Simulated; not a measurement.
Elements on the sites of an ideal fcc lattice, at a guessed lattice constant:

```xyz
12
Lattice="-3.6576 -3.6576 0.0000 0.0000 3.6576 3.6576 -3.6576 3.6576 -3.6576" Properties=species:S:1:pos:R:3 pbc="T T T"
Ni   -1.8288   -1.8288    0.0000
Ni    0.0000    0.0000    0.0000
Ni   -3.6576    1.8288    1.8288
Ni   -1.8288    3.6576    1.8288
Cu   -1.8288    0.0000    1.8288
Cu    0.0000    1.8288    1.8288
Cu   -5.4865    1.8289    0.0000
Cu   -3.6576    3.6577    0.0000
Ru   -5.4865    0.0000   -1.8288
Ru   -3.6576    1.8289   -1.8288
Ru   -3.6576    0.0000    0.0000
Ru   -1.8288    1.8288    0.0000
```

Cell and atoms were relaxed without symmetry on coarser meshes and computed once more. Method: DFT PBE, scalar-relativistic, plane waves, PAW.

Plane waves to 420 eV, a k mesh through Γ of 7×7×5 on the computed 12-atom cell and Gaussian smearing (0.10 eV); collinear spin from starting moments 0.13 0.13 0.32 0.32 0 0 0 0 0 0 0.18 0.18 μB.

The relaxation ran on 3×3×2 (shifted) k points with a smearing of 0.1 eV, from sites shaken by 0.02 Å.

Question: What does the relaxation give?

Answer: A volume of 12.36 Å³/atom and no gap on the mesh. It lies 0.17 eV/atom above the elements' standard states (static lattices, no corrections for gases). The atoms leave their sites by 0.07 Å (root mean square) and 0.09 Å at most, and the cell stretches by up to 0.2 % at fixed volume. One magnetic start was tried.

```
CELL_PARAMETERS angstrom
-3.67830 -3.67922 -0.00002
0.00938 3.66986 3.67012
-3.66178 3.66268 -3.67231
ATOMIC_POSITIONS crystal
Ni 0.50837 0.01525 0.00705
Ni 0.00837 0.01519 0.00705
Ni 0.65898 0.81656 0.32831
Ni 0.15893 0.81647 0.32830
Cu 0.50872 0.51603 0.99711
Cu 0.00879 0.51601 0.99712
Cu 0.83789 0.67423 0.67026
Cu 0.33789 0.67419 0.67025
Ru 0.83490 0.16827 0.66591
Ru 0.33495 0.16825 0.66591
Ru 0.65766 0.31389 0.33667
Ru 0.15764 0.31378 0.33670
```

The final mesh leaves forces up to 0.06 eV/Å and stresses up to 0.5 GPa: the relaxation ran on a coarser mesh, so the cell's shape, its bonds and its energy belong partly to that mesh.

Cost: 2 runs of about 65 core-minutes in all (earlier runs that led there not counted), on Intel Xeon Platinum 8259CL (Skylake/Cascade Lake) (shared hosts).